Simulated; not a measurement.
Theory: DFT PBE, scalar-relativistic, plane waves, PAW. Settings: cutoff 420 eV, Γ-centred meshes spaced at most about 0.3 Å⁻¹, and about 0.25 Å⁻¹ or finer for metals (2π included), Gaussian smearing. Spin is collinear.

These are static total energies at zero pressure.

Compare these two cells of ZrNbTe3, each relaxed at this level.

A. (parallel moments up to 2.8 μB)

```cif
data_structure
_symmetry_space_group_name_H-M 'R-3m:H'
_symmetry_Int_Tables_number 166
_cell_length_a 6.7169
_cell_length_b 6.7169
_cell_length_c 12.3477
_cell_angle_alpha 90.000
_cell_angle_beta 90.000
_cell_angle_gamma 120.000
_cell_volume 482.46
loop_
_atom_site_label
_atom_site_type_symbol
_atom_site_symmetry_multiplicity
_atom_site_Wyckoff_symbol
_atom_site_fract_x
_atom_site_fract_y
_atom_site_fract_z
_atom_site_occupancy
Zr1 Zr 3 b 0.33333 0.66667 0.16667 1
Nb1 Nb 3 a 0.00000 0.00000 0.00000 1
Te1 Te 9 e 0.16667 0.33333 0.33333 1
```

B. (parallel moments up to 3.2 μB, with smaller opposite ones on Te)

```cif
data_structure
_symmetry_space_group_name_H-M 'Pm-3m'
_symmetry_Int_Tables_number 221
_cell_length_a 5.5384
_cell_length_b 5.5384
_cell_length_c 5.5384
_cell_angle_alpha 90.000
_cell_angle_beta 90.000
_cell_angle_gamma 90.000
_cell_volume 169.88
loop_
_atom_site_label
_atom_site_type_symbol
_atom_site_symmetry_multiplicity
_atom_site_Wyckoff_symbol
_atom_site_fract_x
_atom_site_fract_y
_atom_site_fract_z
_atom_site_occupancy
Zr1 Zr 1 b 0.50000 0.50000 0.50000 1
Nb1 Nb 1 a 0.00000 0.00000 0.00000 1
Te1 Te 3 c 0.50000 0.00000 0.50000 1
```

Question: Which form is favoured at zero pressure, and by what margin per atom?

Answer: A is lower, by 33 meV/atom. A has space group R-3m (No. 166), 32.2 Å³/atom and no gap on its mesh; B has the cubic perovskite type, space group Pm-3m (No. 221), 34.0 Å³/atom and no gap. Counting Te atoms around Nb and Zr (those within 1.25 times the shortest such distance or 1.15 times the sum of covalent radii; the shortest distance is added where it is long for a bond), A has Zr 6, Nb 6 and B has Zr 6, Nb 12 from 3.9 Å. The denser one is the lower, and pressure would at first widen the difference. Even the lower one lies +0.50 eV/atom against the reference forms of the elements (uncorrected), so neither is stable at this level. Both come from invented guesses. The lowest form computed isn't among them: it has space group P4mm (No. 99), 39.1 Å³/atom and lies 0.52 eV/atom below the best shown.

Spin–orbit coupling, which can matter for Te, is left out. The magnetic state reached may not be the lowest. Cells relaxed within their symmetry can be saddle points. Some candidate types were left out of the draw beforehand, so a known form may be missing.
